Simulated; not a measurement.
The calculation used DFT PBE, scalar-relativistic, plane waves, PAW, and for the lanthanide a 4f-in-core norm-conserving potential. All cells share a 690 eV cutoff and Γ-centred k meshes spaced at most about 0.3 Å⁻¹ (about 0.25 or finer for metals, 2π included). No spin polarisation.

All energies are static (0 K, no zero-point motion).

Compare these two cells of Tm2Ta, each relaxed at this level.

A.

Space group Fd-3m:1 (No. 227). a = 8.345 Å, b = 8.345 Å, c = 8.345 Å, α = 90.00°, β = 90.00°, γ = 90.00°
| atom | site | symmetry | x | y | z |
| --- | --- | --- | --- | --- | --- |
| Tm | 16d | .-3m | 0.1250 | 0.6250 | 0.1250 |
| Ta | 8a | -43m | 0.5000 | 0.0000 | 0.5000 |

B.

Space group F-43m (No. 216). a = 6.988 Å, b = 6.988 Å, c = 6.988 Å, α = 90.00°, β = 90.00°, γ = 90.00°
```tsv
atom	site	symmetry	x	y	z
Tm	4a	-43m	0.0000	0.0000	0.0000
Tm	4d	-43m	0.2500	0.2500	0.7500
Ta	4c	-43m	0.2500	0.2500	0.2500
```

Problem. Which is lower in energy, and by how much?

Solution. A is lower, by 0.37 eV/atom. A has the cubic Laves (C15) type, space group Fd-3m (No. 227), 24.2 Å³/atom and no gap on its mesh; B has space group F-43m (No. 216), 28.4 Å³/atom and no gap. Counting all near atoms (those within 1.25 times the shortest distance at each site; a plus sign parts nearer from farther groups; a slash parts the counts of unlike sites), A has Tm 6+6, Ta 16 and B has Tm 8/4+6, Ta 4+6. The denser one is the lower, and pressure would at first widen the difference. Even the lower one lies +0.92 eV/atom against the reference forms of the elements (uncorrected), so neither is stable at this level. Both come from invented guesses. The lowest form computed isn't among them: it has space group R-3m (No. 166), 24.8 Å³/atom and lies 0.61 eV/atom below the best shown.

Spin–orbit coupling, which can matter for Ta, is left out. Cells relaxed within their symmetry can be saddle points. Some structure types and database cells were kept out of the candidates from the start, so a known form may be missing.

The lanthanide is trivalent by construction, without f bands, f moments or other valences.
